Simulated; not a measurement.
# MgH2 (P4_2/mnm): the host for defect calculations, part 2 of 4

Aim: the runs on the perfect crystal MgH2 (P4_2/mnm) that a defect calculation needs first.

Plane-wave PAW DFT, PBE; relaxation of the host's cell and atoms; PAW set soft_1 (the session's first sound run).

So far. Step 3 (Dielectric tensors of the host): The principal values of the electronic dielectric tensor are 4.15, 4.15 and 4.20. The principal values of the static dielectric tensor are 8.63, 11.83 and 11.83.

### 4. Defect free supercell relaxed in its symmetry

This cell, the one that will hold the defects, is built from the relaxed host. Its coarser k-points can move the atoms a little, so it is relaxed from the symmetric sites, as the reference for the test of stability.

This step: plane-wave PAW DFT, PBE; relaxation of the defect-free supercell in its symmetry; PAW set soft_1.

System of this step: MgH2 (P4_2/mnm). The cell holds 72 atoms: 24 Mg and 48 H. Cell: a = 9.033 Å, b = 9.033 Å, c = 9.039 Å, α = 90.0°, β = 90.0°, γ = 90.0°.

The input, pristine.symmetric/input.yaml:

```yaml
crystal:
  lattice:
    - [9.0325788239, 0.0, 0.0]
    - [0.0, 9.0325788239, 0.0]
    - [0.0, 0.0, 9.0390974248]
  atoms:
    - { symbol: Mg, position: [0.25, 0.25, 0.1666666667] }
    - { symbol: Mg, position: [0.0, 0.0, 0.0] }
    - { symbol: H, position: [0.347828513, 0.347828513, 0.0] }
    - { symbol: H, position: [0.402171487, 0.097828513, 0.1666666667] }
    - { symbol: H, position: [0.152171487, 0.152171487, 0.0] }
    - { symbol: H, position: [0.097828513, 0.402171487, 0.1666666667] }
    - { symbol: Mg, position: [0.25, 0.25, 0.5] }
    - { symbol: Mg, position: [0.0, 0.0, 0.3333333333] }
    - { symbol: H, position: [0.347828513, 0.347828513, 0.3333333333] }
    - { symbol: H, position: [0.402171487, 0.097828513, 0.5] }
    - { symbol: H, position: [0.152171487, 0.152171487, 0.3333333333] }
    - { symbol: H, position: [0.097828513, 0.402171487, 0.5] }
    - { symbol: Mg, position: [0.25, 0.25, 0.8333333333] }
    - { symbol: Mg, position: [0.0, 0.0, 0.6666666667] }
    - { symbol: H, position: [0.347828513, 0.347828513, 0.6666666667] }
    - { symbol: H, position: [0.402171487, 0.097828513, 0.8333333333] }
    - { symbol: H, position: [0.152171487, 0.152171487, 0.6666666667] }
    - { symbol: H, position: [0.097828513, 0.402171487, 0.8333333333] }
    - { symbol: Mg, position: [0.25, 0.75, 0.1666666667] }
    - { symbol: Mg, position: [0.0, 0.5, 0.0] }
    - { symbol: H, position: [0.347828513, 0.847828513, 0.0] }
    - { symbol: H, position: [0.402171487, 0.597828513, 0.1666666667] }
    - { symbol: H, position: [0.152171487, 0.652171487, 0.0] }
    - { symbol: H, position: [0.097828513, 0.902171487, 0.1666666667] }
    - { symbol: Mg, position: [0.25, 0.75, 0.5] }
    - { symbol: Mg, position: [0.0, 0.5, 0.3333333333] }
    - { symbol: H, position: [0.347828513, 0.847828513, 0.3333333333] }
    - { symbol: H, position: [0.402171487, 0.597828513, 0.5] }
    - { symbol: H, position: [0.152171487, 0.652171487, 0.3333333333] }
    - { symbol: H, position: [0.097828513, 0.902171487, 0.5] }
    - { symbol: Mg, position: [0.25, 0.75, 0.8333333333] }
    - { symbol: Mg, position: [0.0, 0.5, 0.6666666667] }
    - { symbol: H, position: [0.347828513, 0.847828513, 0.6666666667] }
    - { symbol: H, position: [0.402171487, 0.597828513, 0.8333333333] }
    - { symbol: H, position: [0.152171487, 0.652171487, 0.6666666667] }
    - { symbol: H, position: [0.097828513, 0.902171487, 0.8333333333] }
    - { symbol: Mg, position: [0.75, 0.25, 0.1666666667] }
    - { symbol: Mg, position: [0.5, 0.0, 0.0] }
    - { symbol: H, position: [0.847828513, 0.347828513, 0.0] }
    - { symbol: H, position: [0.902171487, 0.097828513, 0.1666666667] }
    - { symbol: H, position: [0.652171487, 0.152171487, 0.0] }
    - { symbol: H, position: [0.597828513, 0.402171487, 0.1666666667] }
    - { symbol: Mg, position: [0.75, 0.25, 0.5] }
    - { symbol: Mg, position: [0.5, 0.0, 0.3333333333] }
    - { symbol: H, position: [0.847828513, 0.347828513, 0.3333333333] }
    - { symbol: H, position: [0.902171487, 0.097828513, 0.5] }
    - { symbol: H, position: [0.652171487, 0.152171487, 0.3333333333] }
    - { symbol: H, position: [0.597828513, 0.402171487, 0.5] }
    - { symbol: Mg, position: [0.75, 0.25, 0.8333333333] }
    - { symbol: Mg, position: [0.5, 0.0, 0.6666666667] }
    - { symbol: H, position: [0.847828513, 0.347828513, 0.6666666667] }
    - { symbol: H, position: [0.902171487, 0.097828513, 0.8333333333] }
    - { symbol: H, position: [0.652171487, 0.152171487, 0.6666666667] }
    - { symbol: H, position: [0.597828513, 0.402171487, 0.8333333333] }
    - { symbol: Mg, position: [0.75, 0.75, 0.1666666667] }
    - { symbol: Mg, position: [0.5, 0.5, 0.0] }
    - { symbol: H, position: [0.847828513, 0.847828513, 0.0] }
    - { symbol: H, position: [0.902171487, 0.597828513, 0.1666666667] }
    - { symbol: H, position: [0.652171487, 0.652171487, 0.0] }
    - { symbol: H, position: [0.597828513, 0.902171487, 0.1666666667] }
    - { symbol: Mg, position: [0.75, 0.75, 0.5] }
    - { symbol: Mg, position: [0.5, 0.5, 0.3333333333] }
    - { symbol: H, position: [0.847828513, 0.847828513, 0.3333333333] }
    - { symbol: H, position: [0.902171487, 0.597828513, 0.5] }
    - { symbol: H, position: [0.652171487, 0.652171487, 0.3333333333] }
    - { symbol: H, position: [0.597828513, 0.902171487, 0.5] }
    - { symbol: Mg, position: [0.75, 0.75, 0.8333333333] }
    - { symbol: Mg, position: [0.5, 0.5, 0.6666666667] }
    - { symbol: H, position: [0.847828513, 0.847828513, 0.6666666667] }
    - { symbol: H, position: [0.902171487, 0.597828513, 0.8333333333] }
    - { symbol: H, position: [0.652171487, 0.652171487, 0.6666666667] }
    - { symbol: H, position: [0.597828513, 0.902171487, 0.8333333333] }
basis:
  ecutwfc: 420
  xc_grid: 2
hamiltonian:
  xc: pbe
  pseudopotentials: { kind: paw, paw: { folder: soft_1 } }
kpoints:
  mp_grid: { grid: [1, 1, 1] }
scf:
  occupations: { method: fermi_dirac, width: 0.01 }
  max_iter: 100
  lower_state_search: "off"
output:
  forces: true
relax:
  f_tol: 0.015
  max_steps: 60
  escape_saddle: false
checkpoint:
  write: "../pristine.symmetric.run"
  compress: false
  write_wavefunctions: false
  write_every: 100000
```

Run with:

```sh
dft run input.yaml --threads 4 --pin off --max-ram 17899MiB --backend cpu --events-out ev --progress --plain --runs-dir out
```

Numbers of over 12 decimals in the logs are rounded to 6 here.

Log:

```text
[...]
Crystal: 72 atoms, lattice volume = 737.477 Å³
Basis set: ecut = 420 eV, 14371 PW (Γ), exchange–correlation on 128×128×128 points (8 copies of the dense FFT grid, shifted against one another)
Bands: 216, of which v1, the nominal top of the filled ones, is band 144 counted from 1 (143 counted from 0)
Symmetry: 192 space group operations
[...]
k-points: 1
[...]
SCF iter   1: F=—  HF=-46957.779278 eV  |F-HF|=—  |Δ(HF+E_count)|=         —  Δρ=7.91e-2  dr2=4.04e1  ethr=3.10e-3  ⟨swp⟩=6.0  Hψ=893  notcnv=0  defer=7
[...]
SCF iter   7: F=-46945.115110 eV  HF=-46945.115110 eV  |F-HF|=9.67e-8  |Δ(HF+E_count)|=   8.29e-6  Δρ=3.58e-6  dr2=5.62e-8  ethr=1.95e-9  ⟨swp⟩=4.0  Hψ=556  notcnv=0
SCF 1 converged in 7 iterations: F = -46945.115110 eV  dr2 = 5.62e-8
[...]
relax step   1: F+E_penalty+E_count = -46945.11511047 eV  Δ(F+E_penalty+E_count) = +0.000e0 eV  max|allowed force component| = 9.049e-3 eV/Å  Δτ_max = 0.0000 Å  (7 SCF iters, dr2 threshold 5.63e-6 eV, accepted)
[...]
SCF iter   3: F=-46945.115110 eV  HF=-46945.115110 eV  |F-HF|=9.60e-10  |Δ(HF+E_count)|=   4.07e-8  Δρ=4.56e-7  dr2=9.97e-10  ethr=7.77e-12  ⟨swp⟩=2.0  Hψ=516  notcnv=0
SCF 2 converged in 3 iterations: F = -46945.115110 eV  dr2 = 9.97e-10
relax step   2: F+E_penalty+E_count = -46945.11511048 eV  Δ(F+E_penalty+E_count) = -1.059e-8 eV  max|allowed force component| = 9.049e-3 eV/Å  Δτ_max = 0.0000 Å  (3 SCF iters, accepted)
SCF converged after 3 iterations
Free energy (F): -46945.115110 eV
[...]
Internal energy: -46945.115110 eV  (E = F + TS)
E sigma→0 (E₀):  -46945.115110 eV
Fermi energy:    3.972388 eV
[...]
--- Forces (eV/Å), atoms counted from 1 ---
  atom   1  Mg     0.00000000     0.00000000    -0.00000000
  atom   2  Mg     0.00000000     0.00000000     0.00000000
  atom   3  H     -0.00904853    -0.00904853    -0.00000000
  atom   4  H      0.00904853    -0.00904853     0.00000000
  atom   5  H      0.00904853     0.00904853     0.00000000
  atom   6  H     -0.00904853     0.00904853     0.00000000
  atom   7  Mg     0.00000000     0.00000000     0.00000000
  atom   8  Mg    -0.00000000     0.00000000     0.00000000
  atom   9  H     -0.00904853    -0.00904853     0.00000000
  atom  10  H      0.00904853    -0.00904853     0.00000000
  atom  11  H      0.00904853     0.00904853     0.00000000
  atom  12  H     -0.00904853     0.00904853     0.00000000
  atom  13  Mg     0.00000000     0.00000000     0.00000000
  atom  14  Mg    -0.00000000     0.00000000     0.00000000
  atom  15  H     -0.00904853    -0.00904853     0.00000000
  atom  16  H      0.00904853    -0.00904853     0.00000000
  atom  17  H      0.00904853     0.00904853     0.00000000
  atom  18  H     -0.00904853     0.00904853     0.00000000
  atom  19  Mg     0.00000000     0.00000000    -0.00000000
  atom  20  Mg     0.00000000     0.00000000     0.00000000
  atom  21  H     -0.00904853    -0.00904853     0.00000000
  atom  22  H      0.00904853    -0.00904853     0.00000000
  atom  23  H      0.00904853     0.00904853     0.00000000
  atom  24  H     -0.00904853     0.00904853     0.00000000
  atom  25  Mg    -0.00000000     0.00000000     0.00000000
  atom  26  Mg    -0.00000000     0.00000000     0.00000000
  atom  27  H     -0.00904853    -0.00904853     0.00000000
  atom  28  H      0.00904853    -0.00904853    -0.00000000
  atom  29  H      0.00904853     0.00904853     0.00000000
  atom  30  H     -0.00904853     0.00904853    -0.00000000
  atom  31  Mg    -0.00000000     0.00000000     0.00000000
  atom  32  Mg    -0.00000000     0.00000000     0.00000000
  atom  33  H     -0.00904853    -0.00904853    -0.00000000
  atom  34  H      0.00904853    -0.00904853    -0.00000000
  atom  35  H      0.00904853     0.00904853     0.00000000
  atom  36  H     -0.00904853     0.00904853    -0.00000000
  atom  37  Mg     0.00000000     0.00000000    -0.00000000
  atom  38  Mg     0.00000000     0.00000000     0.00000000
  atom  39  H     -0.00904853    -0.00904853    -0.00000000
  atom  40  H      0.00904853    -0.00904853     0.00000000
[...]
atom  61  Mg     0.00000000     0.00000000     0.00000000
  atom  62  Mg    -0.00000000     0.00000000     0.00000000
  atom  63  H     -0.00904853    -0.00904853     0.00000000
  atom  64  H      0.00904853    -0.00904853    -0.00000000
  atom  65  H      0.00904853     0.00904853    -0.00000000
  atom  66  H     -0.00904853     0.00904853    -0.00000000
  atom  67  Mg    -0.00000000     0.00000000     0.00000000
  atom  68  Mg     0.00000000     0.00000000     0.00000000
  atom  69  H     -0.00904853    -0.00904853    -0.00000000
  atom  70  H      0.00904853    -0.00904853     0.00000000
  atom  71  H      0.00904853     0.00904853    -0.00000000
  atom  72  H     -0.00904853     0.00904853     0.00000000
  max |Σ_I F_I| component: 8.85e-17 eV/Å
--- Relaxed structure (2 steps of the walk, 2 accepted, 0 SCFs on fresh bases) ---
  F+E_penalty+E_count = -46945.11511048 eV   max|allowed force component| = 9.049e-3 eV/Å
  atoms:
    - { symbol: Mg, position: [0.25, 0.25, 0.166667] }
    - { symbol: Mg, position: [0.0, 0.0, 0.0] }
    - { symbol: H, position: [0.347829, 0.347829, 0.0] }
    - { symbol: H, position: [0.402171487, 0.097828513, 0.166667] }
    - { symbol: H, position: [0.152171487, 0.152171487, 0.0] }
    - { symbol: H, position: [0.097828513, 0.402171487, 0.166667] }
    - { symbol: Mg, position: [0.25, 0.25, 0.5] }
    - { symbol: Mg, position: [0.0, 0.0, 0.333333] }
    - { symbol: H, position: [0.347829, 0.347829, 0.333333] }
    - { symbol: H, position: [0.402171487, 0.097828513, 0.5] }
    - { symbol: H, position: [0.152171487, 0.152171487, 0.333333] }
    - { symbol: H, position: [0.097828513, 0.402171487, 0.5] }
    - { symbol: Mg, position: [0.25, 0.25, 0.833333] }
    - { symbol: Mg, position: [0.0, 0.0, 0.666667] }
    - { symbol: H, position: [0.347829, 0.347829, 0.666667] }
    - { symbol: H, position: [0.402171487, 0.097828513, 0.833333] }
    - { symbol: H, position: [0.152171487, 0.152171487, 0.666667] }
    - { symbol: H, position: [0.097828513, 0.402171487, 0.833333] }
    - { symbol: Mg, position: [0.25, 0.75, 0.166667] }
    - { symbol: Mg, position: [0.0, 0.5, 0.0] }
    - { symbol: H, position: [0.347829, 0.847828513, 0.0] }
    - { symbol: H, position: [0.402171487, 0.597828513, 0.166667] }
    - { symbol: H, position: [0.152171487, 0.652171487, 0.0] }
    - { symbol: H, position: [0.097828513, 0.902171487, 0.166667] }
    - { symbol: Mg, position: [0.25, 0.75, 0.5] }
    - { symbol: Mg, position: [0.0, 0.5, 0.333333] }
    - { symbol: H, position: [0.347829, 0.847828513, 0.333333] }
    - { symbol: H, position: [0.402171487, 0.597828513, 0.5] }
    - { symbol: H, position: [0.152171487, 0.652171487, 0.333333] }
    - { symbol: H, position: [0.097828513, 0.902171487, 0.5] }
    - { symbol: Mg, position: [0.25, 0.75, 0.833333] }
    - { symbol: Mg, position: [0.0, 0.5, 0.666667] }
    - { symbol: H, position: [0.347829, 0.847828513, 0.666667] }
    - { symbol: H, position: [0.402171487, 0.597828513, 0.833333] }
    - { symbol: H, position: [0.152171487, 0.652171487, 0.666667] }
    - { symbol: H, position: [0.097828513, 0.902171487, 0.833333] }
    - { symbol: Mg, position: [0.75, 0.25, 0.166667] }
    - { symbol: Mg, position: [0.5, 0.0, 0.0] }
    - { symbol: H, position: [0.847828513, 0.347829, 0.0] }
    - { symbol: H, position: [0.902171487, 0.097828513, 0.166667] }
    - { symbol: H, position: [0.652171487, 0.152171487, 0.0] }
    - { symbol: H, position: [0.597828513, 0.402171487, 0.166667] }
    - { symbol: Mg, position: [0.75, 0.25, 0.5] }
    - { symbol: Mg, position: [0.5, 0.0, 0.333333] }
    - { symbol: H, position: [0.847828513, 0.347829, 0.333333] }
    - { symbol: H, position: [0.902171487, 0.097828513, 0.5] }
    - { symbol: H, position: [0.652171487, 0.152171487, 0.333333] }
    - { symbol: H, position: [0.597828513, 0.402171487, 0.5] }
    - { symbol: Mg, position: [0.75, 0.25, 0.833333] }
    - { symbol: Mg, position: [0.5, 0.0, 0.666667] }
    - { symbol: H, position: [0.847828513, 0.347829, 0.666667] }
    - { symbol: H, position: [0.902171487, 0.097828513, 0.833333] }
    - { symbol: H, position: [0.652171487, 0.152171487, 0.666667] }
    - { symbol: H, position: [0.597828513, 0.402171487, 0.833333] }
    - { symbol: Mg, position: [0.75, 0.75, 0.166667] }
    - { symbol: Mg, position: [0.5, 0.5, 0.0] }
    - { symbol: H, position: [0.847828513, 0.847828513, 0.0] }
    - { symbol: H, position: [0.902171487, 0.597828513, 0.166667] }
    - { symbol: H, position: [0.652171487, 0.652171487, 0.0] }
    - { symbol: H, position: [0.597828513, 0.902171487, 0.166667] }
    - { symbol: Mg, position: [0.75, 0.75, 0.5] }
    - { symbol: Mg, position: [0.5, 0.5, 0.333333] }
    - { symbol: H, position: [0.847828513, 0.847828513, 0.333333] }
    - { symbol: H, position: [0.902171487, 0.597828513, 0.5] }
    - { symbol: H, position: [0.652171487, 0.652171487, 0.333333] }
    - { symbol: H, position: [0.597828513, 0.902171487, 0.5] }
    - { symbol: Mg, position: [0.75, 0.75, 0.833333] }
    - { symbol: Mg, position: [0.5, 0.5, 0.666667] }
    - { symbol: H, position: [0.847828513, 0.847828513, 0.666667] }
    - { symbol: H, position: [0.902171487, 0.597828513, 0.833333] }
    - { symbol: H, position: [0.652171487, 0.652171487, 0.666667] }
    - { symbol: H, position: [0.597828513, 0.902171487, 0.833333] }
```

The job ended after 1.5 s (4 threads of AMD EPYC 9R45, shared host; peak memory 0.82 GiB).

No atom moved by 0.005 Å in the relaxation.

(Continued in part 3 of 4.)

[Logs are printed without paths, hosts, clocks, repeated set-up lines and the standing remarks that a program may print on its own settings, such as how far it seeks lower states.]

[Hosts, paths, dates, database ids (printed as entryN), source tags and the programs' standing remarks are cut or masked in the printed files.]

[Runs of the host that timed out are not shown.]

[For some hosts the program warned that the k-mesh of the response run may be too coarse for force constants and the static dielectric constant; such warnings are not always shown.]
